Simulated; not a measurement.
# Relaxing yttrium (dhcp)

Computed with an electronic-structure code, DFT, PBEsol, plane waves (420 eV) with PAW, scalar-relativistic. The PAW files were generated under PBE, with cores re-solved for the functional.

k-point mesh 10×10×3, Fermi-Dirac smearing 0.1 eV, no spin polarisation. Cell and atoms relax.

Starting structure:

```xyz
4
Lattice="3.6008 0.0000 0.0000 -1.8004 3.1183 0.0000 0.0000 0.0000 11.7601" Properties=species:S:1:pos:R:3 pbc="T T T"
Y     0.0000    0.0000    0.0000
Y     0.0000    0.0000    5.8800
Y     0.0000    2.0789    2.9400
Y     1.8004    1.0394    8.8200
```

The pressure at the start is -2.4 GPa. By how much does the volume change?

From 33.01 to 30.97 Å³ per atom, -6.2 %. The final cell has a = 3.544 Å, c = 11.388 Å (c/a = 3.213).

How much energy does the relaxation gain?

16.9 meV per atom.

Path of the relaxation (the plane waves are chosen anew near the end, which can shift the energy a little):

```csv
step,E − E(final) (meV/atom),V (Å³/atom),P (GPa),max force (eV/Å)
0,16.90,33.012,-2.36,0.000
1,0.00,30.920,0.07,0.000
2,-0.04,30.969,0.00,0.000
3,0.00,30.969,0.00,0.000
```

The PBEsol relaxation behind this (4 atoms in its input) needed 13 s (wall time) on 2 threads (processor not recorded). The program was a development build.
